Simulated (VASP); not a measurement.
**A VASP 6.6.1 single-point calculation on BeS**

INCAR

```
SIGMA = 0.02
LASPH = .TRUE.
LWAVE = .FALSE.
EDIFF = 1E-7
NELM = 120
PREC = Accurate
IBRION = -1
ENCUT = 520
MAGMOM = 0.5 0.5
NSW = 0
ISIF = 2
LREAL = .FALSE.
ISMEAR = -1
ISPIN = 2
METAGGA = MS2
LCHARG = .FALSE.
NBANDS = 11
```

KPOINTS

```
KPOINTS created by Atomic Simulation Environment
0
Gamma
8 8 8
0 0 0
```

POSCAR

```
Be S
 1.0000000000000000
    -0.0071000000000000    2.4095000000000000    2.4582999999999999
     2.4701000000000000   -0.0561000000000000    2.5072999999999999
     2.4449999999999998    2.4333999999999998   -0.0310000000000000
 Be  S
   1   1
Cartesian
  2.5001870999999998  4.7535154999999998  2.4789309999999998
  1.2153923799999999  1.1981444200000000  1.2245938199999999
```

The recommended PBE PAW datasets give the neutral cell 8 valence electrons.

Command

```
mpirun -np 1 vasp_std
```

OSZICAR

```
N       E                     dE             d eps       ncg     rms          rms(c)
DAV:   1     0.561492214599E+01    0.56149E+01   -0.32869E+03 11456   0.544E+02
DAV:   2    -0.216497264025E+02   -0.27265E+02   -0.25930E+02 15052   0.108E+02
DAV:   3    -0.227542615011E+02   -0.11045E+01   -0.11025E+01 14855   0.222E+01
DAV:   4    -0.227592001025E+02   -0.49386E-02   -0.49375E-02 14365   0.174E+00
DAV:   5    -0.227592314573E+02   -0.31355E-04   -0.31354E-04 14844   0.131E-01    0.871E+00
DAV:   6    -0.159109965225E+02    0.68482E+01   -0.14384E+00 11473   0.115E+01    0.383E+00
DAV:   7    -0.159514800437E+02   -0.40484E-01   -0.22457E-01 13317   0.334E+00    0.198E+00
DAV:   8    -0.160202121951E+02   -0.68732E-01   -0.65968E-02 13596   0.218E+00    0.872E-01
DAV:   9    -0.160207590712E+02   -0.54688E-03   -0.43896E-03 14537   0.573E-01    0.576E-01
DAV:  10    -0.160219242471E+02   -0.11652E-02   -0.21442E-03 13876   0.387E-01    0.409E-01
DAV:  11    -0.160221065952E+02   -0.18235E-03   -0.10767E-03 14548   0.209E-01    0.151E-01
DAV:  12    -0.160221713692E+02   -0.64774E-04   -0.18844E-04 14137   0.111E-01    0.140E-01
DAV:  13    -0.160222073984E+02   -0.36029E-04   -0.34286E-05 13443   0.593E-02    0.775E-02
DAV:  14    -0.160222173474E+02   -0.99491E-05   -0.37166E-05 13157   0.478E-02    0.145E-02
DAV:  15    -0.160222184572E+02   -0.11098E-05   -0.22739E-06 13581   0.111E-02    0.138E-02
DAV:  16    -0.160222185024E+02   -0.45237E-07   -0.22848E-07 14281   0.352E-03
   1 F= -.16022219E+02 E0= -.16022219E+02  d E =-.209667E-12  mag=    -0.0000
```

It converged. Results: pressure -3.9 GPa; largest force 0.74 eV/Å; magnetic moment of the cell 0.00 μB.

On sound settings PBEsol gives a gap of 2.66 eV on its mesh and a pressure of -4.0 GPa for the intended cell.

The run took about 5.7 min on one core of a shared host (Intel Xeon 6975P-C) and held 0.28 GiB at most.
